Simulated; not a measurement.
## Ge started on an O site in cubic perovskite SrTiO3, 40 atoms, charge −2

All numbers come from an electronic-structure code (PAW, plane waves, no spin–orbit coupling) at the single k point (¼, ¼, ¼) without its symmetry partners. The atoms were relaxed with PBEsol in a fixed cell; other functionals are single points on those atoms unless said otherwise. The valence top and gap of the host come from its small cell on a dense mesh, with the band extrema sought between the mesh points, lined up by the mean potential, PBEsol gap 1.85 eV, HSE06 gap 3.37 eV. The charge correction uses an assumed dielectric constant of 300.

Relaxed structure:

```
CELL_PARAMETERS angstrom
7.78282 0.00000 0.00000
0.00000 7.78282 0.00000
0.00000 0.00000 7.78282
ATOMIC_POSITIONS crystal
Sr 0.99928 0.99769 0.00628
Sr 0.98659 0.98708 0.50168
Sr 0.99656 0.50978 0.99655
Sr 0.01123 0.50219 0.49518
Sr 0.51376 0.99574 0.00062
Sr 0.52788 0.97457 0.50138
Sr 0.50974 0.51700 0.99611
Sr 0.50538 0.50818 0.50598
Ti 0.26021 0.26537 0.21913
Ti 0.26257 0.26100 0.78064
Ti 0.25638 0.75997 0.24652
Ti 0.25318 0.75953 0.75751
Ti 0.75500 0.24805 0.25191
Ti 0.75606 0.24919 0.75422
Ti 0.75608 0.74558 0.24948
Ti 0.75460 0.74561 0.75035
O 0.16544 0.25759 0.99845
O 0.26173 0.72591 0.00076
O 0.24573 0.77232 0.49904
O 0.78148 0.23483 0.99929
O 0.70400 0.25400 0.49923
O 0.74603 0.75586 0.00046
O 0.75994 0.73702 0.50040
O 0.98750 0.23279 0.27522
O 0.98698 0.28069 0.72131
O 0.99883 0.76961 0.24468
O 0.00046 0.73745 0.75532
O 0.49990 0.27272 0.18949
O 0.50130 0.24696 0.80686
O 0.50353 0.73159 0.25935
O 0.50376 0.76437 0.74427
O 0.26787 0.99414 0.20721
O 0.23858 0.99433 0.79639
O 0.22410 0.50564 0.24786
O 0.26856 0.50593 0.74879
O 0.73058 0.99616 0.25808
O 0.76107 0.99806 0.73898
O 0.76710 0.50063 0.24258
O 0.73160 0.50310 0.75921
Ge 0.26771 0.20842 0.49926
```

Chemical potentials μ are those of reference phases of the elements at zero temperature by the same functional (the usual solids, diamond for C, grey Sn, and the molecules H2, N2, O2, F2, Cl2, Br2 and S8).

| functional | E(defect) − E(host) − Σ nμ + q·E_VBM (eV) | monopole (eV) | alignment (eV) | formation energy at E_F = VBM (eV) | moment (μB) | wall time, shared host |
| --- | --- | --- | --- | --- | --- | --- |
| PBEsol | 16.03 | 0.03 | 0.70 | 16.76 | 0 (no spin) | 40 s on NVIDIA H100 (relaxation) |
| HSE06 | 19.38 | 0.03 | 0.81 | 20.22 | 0 (no spin) | 30 s on NVIDIA H100 |

(1) How does the monopole term follow by hand for this cubic cell?

HSE06 one-electron levels near the gap (the ten most localised at most), from the host's valence top, not corrected for the charge's images:

```csv
level (eV),spin,filling,atoms sharing it,element of the atom with most weight
-0.21,both,2.00,10.3,O
-0.16,both,2.00,20.4,spread
-0.13,both,2.00,16.0,spread
-0.09,both,2.00,13.9,spread
0.08,both,2.00,20.3,spread
0.14,both,2.00,18.1,spread
0.24,both,2.00,14.3,spread
0.34,both,2.00,13.5,spread
3.16,both,2.00,5.3,Ge
```

The charge may sit partly in a band of the host, at the cell's one k point and not at the band edge; then the formation energy is too high and the charge correction doesn't apply as it stands.

The runs had no spin polarisation though PBEsol leaves holes or close levels at the Fermi level; a state of higher spin may be lower.

All elements are taken at their own reference at once; growth conditions shift these energies, within the limits that competing phases set.

The ideal cubic host may itself distort, and that gain is in these energies.

One k point and a cell of this size can leave errors of several tenths of an eV in such numbers.

## Answers

(1) q²·α·e²/(4πε₀)/(2εL) with the Madelung constant α = 2.837 and e²/4πε₀ = 14.40 eV·Å: 4 × 2.837 × 14.40 / (2 × 300 × 7.783) = 0.03 eV.
